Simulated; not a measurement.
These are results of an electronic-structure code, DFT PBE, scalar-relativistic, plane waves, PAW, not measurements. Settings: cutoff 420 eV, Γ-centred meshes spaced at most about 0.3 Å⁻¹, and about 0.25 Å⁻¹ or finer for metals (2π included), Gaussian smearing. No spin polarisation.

Each guess is relaxed in cell and atoms at zero pressure, on a coarse mesh first where it starts far from rest and then on a converged one. The steps can't lower the symmetry of the start, but it can rise. Energies are static (0 K, no zero-point motion).

Two unrelaxed guesses for GaS2:

A.

```
Ga S
1.0
     3.28003    0.00000    0.00000
    -1.64002    2.84059    0.00000
     0.00000    0.00000    5.99693
Ga S
1 2
Direct
  0.00000 0.00000 0.00000
  0.33333 0.66667 0.25000
  0.66667 0.33333 0.75000
```

B.

```
Ga S
1.0
     4.56277    0.00000    0.00000
     0.00000    4.56277    0.00000
     0.00000    0.00000    3.00871
Ga S
1 2
Cartesian
  0.0000 0.0000 0.0000
  2.2814 0.0000 1.5044
  0.0000 2.2814 1.5044
```

**Question.** Where do they end, and which end is lower?

**Answer.** A ends lower, by 0.38 eV/atom. A: P-3m1 at 18.6 Å³/atom → P-3m1 at 23.4 Å³/atom; B: P4/mmm at 20.9 Å³/atom → P4/mmm at 19.2 Å³/atom. Counting S atoms around Ga (those within 1.25 times the shortest such distance or 1.15 times the sum of covalent radii, 1.27 where that leaves under three; the shortest distance is added where it exceeds 1.18 times the sum of covalent radii), the end of A has Ga 6 and the end of B has Ga 8 from 2.7 Å. End of A. Conventional cell: a = 3.351 Å, c = 7.209 Å. Ga has 6 S at 2.45 Å; S is surrounded by 3 Ga at 2.45 Å. End of B. Conventional cell: a = 4.048 Å, c = 3.515 Å. Ga is surrounded by 8 S at 2.68 Å; S is surrounded by 4 Ga at 2.68 Å and 4 S at 2.86 Å.

Ends held by symmetry can be saddle points. Weakly bound directions are ill-defined at this level, which has no dispersion term (P-3m1), and this can change margins and order among such cells. In P-3m1, P4/mmm an odd number of electrons in the primitive cell allows no gap without spin; a larger cell or a magnetic state could open one.
